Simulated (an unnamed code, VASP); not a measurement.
**Two plane-wave programs on SiMo3**

File INCAR:

```
SYSTEM = SiMo3
ALGO     = Normal         ! electronic algorithm
EDIFF    = 1E-6           ! SCF threshold, eV
EDIFFG   = -0.04          ! ionic threshold
ENCUT    = 600            ! plane-wave cutoff, eV
GGA      = PE             ! functional
IBRION   = 2              ! ionic algorithm
ISIF     = 3              ! what is computed and relaxed
ISMEAR   = 0              ! smearing method
LASPH    = .TRUE.         ! aspherical terms in the spheres
LCHARG   = .FALSE.        ! write CHGCAR
LREAL    = .FALSE.        ! projectors in reciprocal space
LWAVE    = .FALSE.        ! write WAVECAR
NELM     = 80             ! most SCF steps
NSW      = 90             ! ionic steps
PREC     = Accurate       ! precision mode
SIGMA    = 0.1            ! smearing width, eV
```

File KPOINTS:

```
k-points
0
G
  4 4 4
  0 0 0
```

File POSCAR:

```
SiMo3
1.0
    0.0000000000      3.3755307100      3.3755307100
    3.3755307100      0.0000000000      3.3755307100
    3.3755307100      3.3755307100      0.0000000000
Si Mo
1 3
Direct
    0.0000000000      0.0000000000      0.0000000000
    0.7500000000      0.7500000000      0.7500000000
    0.2500000000      0.2500000000      0.2500000000
    0.5000000000      0.5000000000      0.5000000000
```

Input for the unnamed code:

```yaml
crystal:
  lattice:
    - [0.0, 3.37553071, 3.37553071]
    - [3.37553071, 0.0, 3.37553071]
    - [3.37553071, 3.37553071, 0.0]
  atoms:
    - { symbol: Si, position: [0.0, 0.0, 0.0] }
    - { symbol: Mo, position: [0.75, 0.75, 0.75] }
    - { symbol: Mo, position: [0.25, 0.25, 0.25] }
    - { symbol: Mo, position: [0.5, 0.5, 0.5] }
basis:
  ecutwfc: 420
kpoints:
  mp_grid: { grid: [4, 4, 4] }
hamiltonian:
  xc: pbe
scf:
  occupations: { method: gaussian, width: 0.1 }
  lower_state_search: "off"
output:
  forces: true
  stress: true
  eigenvalues: true
relax:
  adjacent_minimum: "off"
  f_tol: 0.04
  max_steps: 70
  cell: { stress_tol: 0.4 }
```

Alike in both runs: task relaxation of cell and atoms; functional PBE; k mesh 4 × 4 × 4; occupations gaussian, width 0.1 eV; no spin polarisation.

|  | VASP | unnamed code |
| --- | --- | --- |
| version | VASP 6.6.1 | unnamed code |
| potentials or method | VASP PAW PBE potentials, release 64 (Si, Mo_sv) | scalar-relativistic, plane waves, PAW |
| plane-wave cutoff (eV) | 600 | 420 |
| valence electrons in the cell | 46 | 46 |

The unnamed code gave:

* gap on the k mesh at the Fermi level, each at its own relaxed structure (eV): none
* relaxed volume (Å³/atom): 14.89
* relaxed cell length with the largest relative difference (Å): 4.383
* energy change over the relaxation (meV/atom): -594

Which values does VASP return?

gap on the k mesh at the Fermi level, each at its own relaxed structure (eV): none; relaxed volume (Å³/atom): 14.91; relaxed cell length with the largest relative difference (Å): 4.385; energy change over the relaxation (meV/atom): -588.

A gap of «none» marks a metal or a gap that the smearing closes.

Caveats: the k mesh is coarse (spacing up to 0.40 Å⁻¹), so the values aren't converged; the volume moved by over 15 % (VASP).

Cost of the runs:

|  | unnamed code | VASP |
| --- | --- | --- |
| wall time | 7.9 s | not given |
| run on | 1 thread | 1 core |
| processor | Arm Neoverse V1 | Intel Xeon Platinum 8259CL (Skylake/Cascade Lake) |
| launch command | `dft run input.yaml --threads 1 --pin off --max-ram 2560MiB --backend cpu --events-out ev --progress --plain --runs-dir out` | `mpirun -np 1 vasp_std > vasp.out` |

Each run was timed once on a shared host, so it is rough. The unnamed code's time covers its whole relaxation, of 6 steps. The unnamed code was a development build.
